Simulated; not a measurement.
Theory: DFT PBE, scalar-relativistic, plane waves, PAW. All cells share a 420 eV cutoff and Γ-centred k meshes spaced about 0.3 Å⁻¹ or finer (0.25 for metals, 2π included). No spin polarisation.

All energies are static (0 K, no zero-point motion).

Two forms of Ta2NbN3 were relaxed alike.

A.

Space group P-62m (No. 189). a = 5.118 Å, b = 5.118 Å, c = 2.892 Å, α = 90.00°, β = 90.00°, γ = 120.00°
```
atom  site  symmetry       x       y       z
  Ta    2c      -6.. 0.6667  0.3333  0.0000
  Nb    1a      -62m  0.0000  0.0000  0.0000
   N    3g       m2m  0.3384  0.0000  0.5000
```

B.

Space group P-6m2 (No. 187). a = 2.954 Å, b = 2.954 Å, c = 8.682 Å, α = 90.00°, β = 90.00°, γ = 120.00°
```csv
atom,site,symmetry,x,y,z
Ta,2g,3m.,0.0000,0.0000,0.3331
Nb,1a,-6m2,0.0000,0.0000,0.0000
N,2h,3m.,0.3333,0.6667,0.1677
N,1d,-6m2,0.3333,0.6667,0.5000
```

Question: Which arrangement of the elements on these sites is preferred, and by what margin?

Answer: They are level within the accuracy (2 meV/atom apart, with A the lower in these runs). The two share one framework of sites and differ in which element sits where. A has Ta and Nb ordered on tungsten carbide sites, space group P-62m (No. 189), 10.9 Å³/atom and no gap on its mesh; B has Ta and Nb ordered on tungsten carbide sites, space group P-6m2 (No. 187), 10.9 Å³/atom and no gap. Counting N atoms around Nb and Ta (those within 1.25 times the shortest such distance or 1.15 times the sum of covalent radii, 1.27 where that leaves under three), A and B both have Ta 6, Nb 6. In A, Ta has 6 N at 2.23 Å, 5 Ta at 2.89–2.95 Å and 3 Nb at 2.95 Å; Nb has 6 N at 2.26 Å, 2 Nb at 2.89 Å and 6 Ta at 2.95 Å; around N lie 4 Ta at 2.23 Å and 2 Nb at 2.26 Å. In B, Ta is surrounded by 6 N at 2.23–2.24 Å, 1 Nb at 2.89 Å and 7 Ta at 2.90–2.95 Å; Nb is surrounded by 6 N at 2.24 Å, 2 Ta at 2.89 Å and 6 Nb at 2.95 Å; around N on a site of symmetry 3m lie 3 Ta at 2.23 Å and 3 Nb at 2.24 Å; 1 more site not described. Both come from trial cells of a structure search, whose lowest cell (P-62m, 11.5 Å³/atom) lies 26 meV/atom below the lower of the two.

For metals, differences of a few meV/atom aren't resolved. These runs have no spin–orbit coupling, which can matter for Ta. The zero gap of P-6m2 may come from the functional, which often closes small gaps, or the cell may be a true semimetal. Trial moments fell under 0.15 μB along the way in P-62m and P-6m2; another start might hold them. Cells relaxed within their symmetry can be saddle points.

Wall-clock times with 6 atoms in the input, where recorded: PBE single point (4 runs), 7.4 to 16 s each; PBE cell relaxation (3 runs), 35 to 53 s each. They ran on one thread of Intel Xeon Platinum 8488C (Sapphire Rapids). Launch command: `dft run input.yaml --threads 1 --pin off --max-ram 2560MiB --backend cpu --events-out ev --progress --plain --runs-dir out`. The times give a sense of scale, and aren't a controlled comparison. The hosts were shared, and the program was a development build.
